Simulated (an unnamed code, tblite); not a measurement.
# AlB3P4 with GFN2-xTB from a Python script

These are simulated results from tblite 0.8.0, not measurements. The cell was built from a prototype and was relaxed with r2SCAN in plane waves (unnamed code). It may be hypothetical. All runs are without spin polarisation.

Space group P-43m (No. 215), cubic; conventional cell a = 4.803 Å, 13.85 Å³ an atom. B is surrounded by 4 P at 2.04 Å; P is surrounded by 3 B at 2.04 Å and 1 Al at 2.23 Å; Al is surrounded by 4 P at 2.23 Å.

tblite solves periodic systems at the zone centre alone, so the script builds a cluster of 2×2×2 conventional cells (64 atoms), which folds in a coarse mesh of k points.

run.py reads:

```python
import json
from ase import Atoms
from ase.build import make_supercell
from ase.units import Bohr, GPa, Hartree
from tblite.interface import Calculator

atoms = Atoms(['B', 'P', 'B', 'P', 'B', 'P', 'Al', 'P'],
              cell=[[4.80308612, 0.0, 0.0], [0.0, 4.80308612, 0.0], [0.0, 0.0, 4.80308612]],
              scaled_positions=[[0.5, 0.0, 0.0], [0.767860061, 0.232139939, 0.232139939], [0.0, 0.5, 0.0], [0.232139939, 0.767860061, 0.232139939], [0.0, 0.0, 0.5], [0.232139939, 0.232139939, 0.767860061], [0.5, 0.5, 0.5], [0.767860061, 0.767860061, 0.767860061]],
              pbc=True)
cluster = make_supercell(atoms, [[2, 0, 0], [0, 2, 0], [0, 0, 2]])
calc = Calculator('GFN2-xTB', cluster.numbers, cluster.positions / Bohr, lattice=cluster.cell[:] / Bohr, periodic=cluster.pbc)
calc.set('temperature', 0.02 / Hartree)
calc.set('max-iter', 150)
res = calc.singlepoint()
levels = res.get('orbital-energies') * Hartree
nv = round(res.get('orbital-occupations').sum() / 2)
cells = len(cluster) // len(atoms)
out = {'energy_per_cell': res.get('energy') * Hartree / cells, 'homo': levels[nv - 1], 'lumo': levels[nv],
       'stress': (-res.get('virial') * Hartree / cluster.get_volume() / GPa).tolist(), 'charges': res.get('charges')[:len(atoms)].tolist(), 'electrons': 2 * nv / cells}
json.dump(out, open('results.json', 'w'))
for key, value in out.items():
    print(key, value)
```

Command: `python run.py`.

What it printed:

```
------------------------------------------------------------
  cycle        total energy    energy error   density error
------------------------------------------------------------
      1     -115.0889681491  -1.1600252E+02   3.5258405E-01
      2     -103.1717788452   1.1917189E+01   4.3280555E-01
      3     -117.8642384830  -1.4692460E+01   1.7253381E-01
      4     -116.4145171119   1.4497214E+00   1.5005436E-01
      5     -119.0212841503  -2.6067670E+00   3.9966286E-02
      6     -119.1437399504  -1.2245580E-01   2.2396823E-02
      7     -119.1599149887  -1.6175038E-02   5.9409350E-03
      8     -119.1223783466   3.7536642E-02   1.5786545E-02
      9     -119.1605062350  -3.8127888E-02   2.4051818E-03
     10     -119.1611154686  -6.0923353E-04   5.7943113E-04
     11     -119.1611560987  -4.0630098E-05   2.8362724E-04
     12     -119.1611569137  -8.1506437E-07   1.7691185E-04
     13     -119.1611579596  -1.0458680E-06   5.5075500E-05
     14     -119.1611581507  -1.9110652E-07   4.1481679E-05
     15     -119.1611583655  -2.1474703E-07   2.0865632E-05
     16     -119.1611584285  -6.3055040E-08   3.3826642E-06
------------------------------------------------------------

energy_per_cell -405.3175351386221
homo -8.984727284692207
lumo -7.488263617148867
stress [[4.656512722729593, -1.654133735166565e-06, -1.654133719651957e-06], [-1.6541337340526333e-06, 4.656512722729371, -1.6541337349394647e-06], [-1.654133719093125e-06, -1.6541337336895573e-06, 4.656512722729501]]
charges [0.24261808738736756, -0.24718344757002564, 0.24261808738764112, -0.24718344757006555, 0.24261808738742507, -0.24718344757003116, 0.2608231557537304, -0.2471615808891458]
electrons 32.0
```

The cycle table is in hartree for the whole cluster, and the lines after it are in eV (the energy for one cell). The printed stress is in GPa and positive in compression, and the pressure is its mean diagonal.

GFN2-xTB gives a gap of 1.50 eV. On the same cell, plane-wave PBE (unnamed code, 6×6×6 k points and the special points) gives a gap of 0.98 eV and r2SCAN a gap of 1.19 eV; on shared hosts these took about 7.3 and 15 core-seconds on the 8-atom cell. Semilocal gaps usually lie below measured ones. xTB was fitted to molecules, so gaps, charges and pressures of solids can be far off, and the gap also depends on the size of the cluster.

The same script was run on cells scaled at fixed shape and fractional coordinates:

| volume (Å³/atom) | energy (meV/atom) | pressure (GPa, positive in compression) | gap (eV) |
| --- | --- | --- | --- |
| 12.19 | 162.6 | 29.55 | 1.12 |
| 13.02 | 49.3 | 14.97 | 1.33 |
| 13.85 | 0.0 | 4.66 | 1.50 |
| 14.68 | -3.7 | -2.45 | 1.63 |
| 15.51 | 26.1 | -8.37 | 1.74 |

A Birch-Murnaghan fit puts the minimum at 14.33 Å³/atom, 3.5 % above the given cell, with a bulk modulus of 125 GPa at fixed shape.

xTB was fitted mostly to molecules, and a small cluster samples few k points, so gaps, pressures and kinks along a curve can be far from a solid's.
